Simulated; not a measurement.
The elements of this relaxed trial crystal are hidden behind letters.

```
lattice vectors (Å)
   5.8624    0.0000    0.0000
   0.0000    5.8624    0.0000
   0.0000    0.0000    5.8624
fractional positions
X 0.2500 0.2500 0.2500
X 0.2500 0.7500 0.7500
X 0.7500 0.7500 0.2500
X 0.7500 0.2500 0.7500
Z 0.0000 0.5000 0.5000
Z 0.0000 0.5000 0.0000
Z 0.5000 0.0000 0.5000
Z 0.0000 0.0000 0.5000
Z 0.5000 0.0000 0.0000
Z 0.5000 0.5000 0.0000
```

Theory: DFT PBE, scalar-relativistic, plane waves, PAW. Settings of the last relaxation (10-atom cell): 420 eV, 6×6×6 k points, Gaussian smearing of 0.10 eV, no spin polarisation.

* Space group: Pn-3m (No. 224)
* Conventional cell: a = 5.862 Å
* Volume per atom: 20.15 Å³
* Density: 2.97 g/cm³
* Formation energy: +0.30 eV/atom
* Gap on the 6×6×6 mesh of the 10-atom cell: 0 eV (a metal)

Energies are uncorrected and count from the elements' standard states at the same level.

Problem. X is a d-block element of period 4 and Z is a p-block element of period 3. Which elements are they?

Solution. X = Ti, Z = Si, so the formula is Ti2Si3. Density times volume gives a mean mass of 2.97 × 20.15/1.6605 = 36.0 u per atom, and this set has 36.0 u. Among the elements that the hints allow, noble gases aside, only these give it. Around Ti lie 6 Si at 2.54 Å; Si has 4 Ti at 2.54 Å and 4 Si at 2.93 Å.

Symmetry constrained the relaxation, so the result can be a saddle point. Another cell of Ti2Si3 relaxed alike, in P-3m1, lies 0.76 eV/atom lower, so this cell isn't the stable form at this level.

Wall-clock times, where recorded: PBE single point (2 runs, 10 atoms), 10 to 57 s each; PBE cell relaxation (3 runs, 5 to 10 atoms), 96 s to 1.8 min each. They ran on one thread of Intel Xeon at 2.5 GHz (Skylake/Cascade Lake). The times give a sense of scale, and aren't a controlled comparison. The hosts were shared, so the times are rough. The program was a development build.
